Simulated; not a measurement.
## Settings compared: GeRh

input.yaml:

```yaml
crystal:
  lattice:
    - [6.23803124, 0.0, 0.0]
    - [0.0, 5.57261402, 0.0]
    - [0.0, 0.0, 3.46612477]
  atoms:
    - { symbol: Rh, position: [0.192, 0.01, 0.25] }
    - { symbol: Rh, position: [0.808, 0.99, 0.75] }
    - { symbol: Rh, position: [0.692, 0.49, 0.75] }
    - { symbol: Rh, position: [0.308, 0.51, 0.25] }
    - { symbol: Ge, position: [0.59, 0.185, 0.25] }
    - { symbol: Ge, position: [0.41, 0.815, 0.75] }
    - { symbol: Ge, position: [0.09, 0.315, 0.75] }
    - { symbol: Ge, position: [0.91, 0.685, 0.25] }
  symmetry: { tolerance: 0.0003 }
kpoints:
  mp_grid: { grid: [3, 3, 5], shift: [0, 0, 0] }
magnetization:
  spin_polarized: false
scf:
  occupations: { method: fermi_dirac }
hamiltonian:
  pseudopotentials: { kind: paw }
  xc: r2scan
basis:
  ecutwfc: 500
output:
  forces: true
  stress: true
  eigenvalues: true
```

Launch command:

```bash
dft run input.yaml --threads 1 --pin off --max-ram 2560MiB --backend cpu --events-out ev --progress --plain --runs-dir out
```

Origin of the cell: a known structure type with other elements, at an estimated volume, so it need not be a known compound.

The smearing width isn't typed, so it takes its default of 0.1 eV.

Output of this run (shortened):

```
SCF iter   1: F=—  HF=-42876.786222 eV  Δρ=8.91e-3  dr2=4.72e-2  dr2_τ=6.54e-2  defer=12
SCF iter   2: F=—  HF=-42876.869369 eV  Δρ=4.90e-3  dr2=1.81e-2  dr2_τ=1.20e-3  defer=33
SCF iter   3: F=—  HF=-42876.869255 eV  Δρ=2.15e-3  dr2=3.23e-3  dr2_τ=3.69e-4  defer=33
SCF iter   4: F=—  HF=-42876.869682 eV  Δρ=5.90e-4  dr2=6.58e-4  dr2_τ=6.65e-5  defer=33
SCF iter   5: F=—  HF=-42876.869693 eV  Δρ=3.16e-4  dr2=1.38e-4  dr2_τ=2.67e-6  defer=33
SCF iter   6: F=—  HF=-42876.869735 eV  Δρ=5.85e-5  dr2=3.44e-6  dr2_τ=2.29e-7  defer=33
SCF iter   7: F=—  HF=-42876.869733 eV  Δρ=2.27e-5  dr2=7.12e-7  dr2_τ=4.53e-8  defer=33
SCF iter   8: F=-42876.869733 eV  HF=-42876.869733 eV  Δρ=6.02e-6  dr2=4.47e-8  dr2_τ=2.11e-9
SCF 1 converged in 8 iterations: F = -42876.869733 eV  dr2 = 4.47e-8
SCF converged after 8 iterations
Free energy (F): -42876.869733 eV
Harris-Foulkes:  -42876.869733 eV  (|F-HF|=1.96e-8)
Internal energy: -42876.726271 eV  (E = F + TS)
E sigma→0 (E₀):  -42876.798002 eV
Entropy (-TS):   -0.143462 eV (-17.933 meV/atom)
Fermi energy:    16.758601 eV
--- Per-component energies (eV) ---
  E_band       = -910.003243
  E_kinetic    = 2753.433679
  E_local      = -15193.538517  (includes V_loc(G=0)·N_el)
  E_nonlocal   = 3107.323249
  E_hartree    = 6134.181993
  E_xc         = -1149.039718
  E_vxc        = -1537.884227  (∫ρ·V_xc dr)
  E_paw        = -22558.923210  (= ΣΔE_a)
  E_vpaw       = -2409.473059  (= ΣTr[D̂ρ^β])
  E_aug_tail   = 0.002630  (compensation charges beyond the density's cutoff)
  E_vtau       = 101.788350  (kinetic-family band-sum trace: ∫τ·v_τ [+ j·A + Jᵃ·Aᵃ] dr)
  E_ewald      = -15964.343477
  E_core_change = -5.822901  (= ΣΔE_core)
  E_smearing   = -0.143462  (= −TS)
  Σ components = -42876.869733   (vs F -42876.869733, Δ=0.00e0)
--- Forces (eV/Å), atoms counted from 1 ---
  atom   1  Rh     0.517023    -0.234769    -0.000000
[… 2 lines left out …]
  atom   4  Rh    -0.517023    -0.234769     0.000000
  atom   5  Ge    -0.815155     0.029073    -0.000000
  atom   6  Ge     0.815155    -0.029073     0.000000
  atom   7  Ge    -0.815155    -0.029073    -0.000000
  atom   8  Ge     0.815155     0.029073     0.000000
  max |Σ_I F_I| component: 1.11e-16 eV/Å
--- Stress (GPa, compression-positive) ---
       -0.915186       0.000000       0.000000
        0.000000       2.693164       0.000000
        0.000000       0.000000       3.648400
  P = ⅓ Tr σ = 1.8088 GPa (18.088 kbar)
```

The same input was run again with these changes:

1. `hamiltonian.xc` r2scan → rpbe; `scf.lower_state_search` default → "off"; `basis.xc_grid` default → 4
2. `hamiltonian.dispersion` default → d3bjatm; `scf.occupations.method` fermi_dirac → cold; `scf.occupations.width` default → 0.1; `scf.mixing.preconditioner` default → resta
3. `hamiltonian.dispersion` default → d3bjatm
4. `scf.occupations.method` fermi_dirac → cold; `scf.occupations.width` default → 0.001

```json
{"run": "base", "end": "converged", "SCF iterations": "8", "P (GPa)": "1.81", "max force component (eV/Å)": "0.815", "moment (μB)": "–", "ΔE(σ→0) (meV/atom)": "0"}
{"run": "1", "end": "converged", "SCF iterations": "7", "P (GPa)": "9.89", "max force component (eV/Å)": "0.839", "moment (μB)": "–", "ΔE(σ→0) (meV/atom)": "–"}
{"run": "2", "end": "converged", "SCF iterations": "8", "P (GPa)": "0.20", "max force component (eV/Å)": "0.824", "moment (μB)": "–", "ΔE(σ→0) (meV/atom)": "–"}
{"run": "3", "end": "converged", "SCF iterations": "8", "P (GPa)": "0.22", "max force component (eV/Å)": "0.815", "moment (μB)": "–", "ΔE(σ→0) (meV/atom)": "–"}
{"run": "4", "end": "converged", "SCF iterations": "8", "P (GPa)": "1.83", "max force component (eV/Å)": "0.785", "moment (μB)": "–", "ΔE(σ→0) (meV/atom)": "1.63"}
```

Energies are compared only where functional, datasets, charge and starting cell are the same.

Caveats of the base run: no moments, though an odd count or open d shells may carry them; the k mesh is coarse if the cell is a metal.

Run 1: forces of this functional can be a tenth off on datasets made under PBE.

Time of the base run: 8.5 s on 1 thread of Intel(R) Xeon(R) 6975P-C (Granite Rapids) (shared host), peak memory 0.73 GiB, from the program's own first density.
